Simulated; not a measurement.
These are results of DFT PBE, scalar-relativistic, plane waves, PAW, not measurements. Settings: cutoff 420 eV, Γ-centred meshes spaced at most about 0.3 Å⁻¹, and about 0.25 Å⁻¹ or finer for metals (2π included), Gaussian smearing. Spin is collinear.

Each guess is relaxed in cell and atoms at zero pressure, on a coarse mesh first where it starts far from rest and then on a converged one. The steps can't lower the symmetry of the start, but it can rise. Energies are static (0 K, no zero-point motion).

Two unrelaxed guesses for EuH4:

Guess 1. (collinear spin from parallel moments)

Space group P6/mmm (No. 191). a = 4.330 Å, b = 4.330 Å, c = 4.480 Å, α = 90.00°, β = 90.00°, γ = 120.00°
| atom | site | symmetry | x | y | z |
| --- | --- | --- | --- | --- | --- |
| Eu | 1b | 6/mmm | 0.0000 | 0.0000 | 0.5000 |
| H | 3f | mmm | 0.5000 | 0.0000 | 0.0000 |
| H | 1a | 6/mmm | 0.0000 | 0.0000 | 0.0000 |

Guess 2. (collinear spin from parallel moments)

Space group P-6m2 (No. 187). a = 3.748 Å, b = 3.748 Å, c = 5.023 Å, α = 90.00°, β = 90.00°, γ = 120.00°
```csv
atom,site,symmetry,x,y,z
Eu,1a,-6m2,0.0000,0.0000,0.0000
H,3k,mm2,0.4893,0.5107,0.5000
H,1e,-6m2,0.6667,0.3333,0.0000
```

Question: Which guess leads to the lower structure, and by how much?

Answer: Guess 2 ends lower, by 178 meV/atom. Guess 1: P6/mmm at 14.5 Å³/atom → P6/mmm at 9.0 Å³/atom; Guess 2: P-6m2 at 12.2 Å³/atom → P-6m2 at 8.8 Å³/atom. Counting H atoms around Eu (those within 1.25 times the shortest such distance or 1.15 times the sum of covalent radii; a plus sign parts nearer from farther groups), the end of guess 1 has Eu 2 and the end of guess 2 has Eu 3+12. End of guess 1. Conventional cell: a = 3.664 Å, c = 3.867 Å. Eu has 2 H at 1.93 Å; H on a site of symmetry mmm is surrounded by 6 H at 1.83 Å (long contacts); H on a site of symmetry 6/mmm is surrounded by 6 H at 1.83 Å and 2 Eu at 1.93 Å. End of guess 2. Conventional cell: a = 3.715 Å, c = 3.688 Å. Around Eu lie 3 H at 2.14 Å and 12 H at 2.62 Å; H on a site of symmetry mm2 has 4 H at 1.85–1.86 Å, 2 H at 2.13 Å and 4 Eu at 2.62 Å; H on a site of symmetry -6m2 has 6 H at 2.13 Å and 3 Eu at 2.14 Å.

Ends held by symmetry can be saddle points. Neither end is the lowest form computed: that has space group I4/mmm (No. 139) and lies 0.63 eV/atom below the better end. Even the lowest of the cells shown lies +0.36 eV/atom against the elements. With hydrogen, zero-point motion can shift such differences by 10 meV/atom or more. The 4f shell of Eu is treated without a Hubbard U, which places its levels poorly. Another magnetic order may lie lower. Some candidate types were left out of the draw beforehand, so a known form may be missing.
